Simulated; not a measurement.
Level of theory: DFT PBE, scalar-relativistic, plane waves, PAW. All cells share a 420 eV cutoff and Γ-centred k meshes spaced about 0.3 Å⁻¹ or finer (0.25 for metals, 2π included). No spin polarisation in the final relaxations.

These are static total energies at zero pressure. All come from trial cells, and lower structures may exist.

Question: These unrelaxed guesses for Si7P are each relaxed within their symmetry. Order them by the energy at which they end, lowest first.
A.

```
Si P
1.0
     3.84000    2.21703    6.27000
    -3.84000    2.21703    6.27000
     0.00000   -4.43405    6.27000
Si P
14 2
Direct
  0.43750 0.43750 0.43750
  0.56250 0.56250 0.56250
  0.43750 0.93750 0.43750
  0.56250 0.06250 0.56250
  0.43750 0.43750 0.93750
  0.56250 0.56250 0.06250
  0.06250 0.06250 0.56250
  0.56250 0.06250 0.06250
  0.06250 0.56250 0.06250
  0.93750 0.93750 0.43750
  0.43750 0.93750 0.93750
  0.93750 0.43750 0.93750
  0.06250 0.56250 0.56250
  0.93750 0.43750 0.43750
  0.92000 0.92000 0.92000
  0.08000 0.08000 0.08000
```

B.

```
Si P
1.0
     7.68000    0.00000    0.00000
    -3.84000    6.65108    0.00000
     0.00000    0.00000    6.27000
Si P
14 2
Direct
  0.50000 0.50000 0.81250
  0.50000 0.50000 0.18750
  0.66667 0.33333 0.68750
  0.66667 0.33333 0.31250
  0.50000 0.00000 0.18750
  0.50000 0.00000 0.81250
  0.66667 0.83333 0.31250
  0.16667 0.83333 0.31250
  0.16667 0.33333 0.31250
  0.16667 0.33333 0.68750
  0.16667 0.83333 0.68750
  0.66667 0.83333 0.68750
  0.00000 0.50000 0.81250
  0.00000 0.50000 0.18750
  0.00000 0.00000 0.24000
  0.00000 0.00000 0.76000
```

C.

```
Si P
1.0
     3.84000    0.00000    0.00000
    -1.92000    3.32554    0.00000
     0.00000    0.00000   25.30000
Si P
14 2
Cartesian
  0.0000 0.0000 8.2301
  0.0000 0.0000 10.5805
  1.9200 1.1085 7.4458
  0.0000 2.2170 4.3111
  1.9200 1.1085 5.0929
  0.0000 0.0000 17.0699
  0.0000 0.0000 14.7195
  0.0000 2.2170 17.8542
  1.9200 1.1085 20.9889
  0.0000 2.2170 20.2071
  0.0000 0.0000 1.1739
  0.0000 0.0000 24.1261
  0.0000 2.2170 1.9582
  1.9200 1.1085 23.3418
  0.0000 2.2170 11.3648
  1.9200 1.1085 13.9352
```

Answer: C (ends in P-3m1, 0 meV/atom), A (ends in R-3m, 34 meV/atom), B (ends in P-6m2, 52 meV/atom).

No dispersion correction is applied, so the spacing and binding between layers, chains or molecules are poorly described (P-3m1), and this can change margins and order among such cells. With atoms moved at random, P-3m1 came back. Without a clear test, and held by symmetry: R-3m and P-6m2.

Some candidate types were left out of the draw beforehand, so a known form may be missing.

Cost: 6 of the runs behind this (PBE cell relaxation; inputs of 16 atoms) took 21 s to 3.3 min of wall time each (median 40 s), on one thread of Intel Xeon Platinum 8488C (Sapphire Rapids). Launch command: `dft run input.yaml --threads 1 --pin off --max-ram 2560MiB --backend cpu --events-out ev --progress --plain --runs-dir out`. The hosts were shared, and the program was a development build.
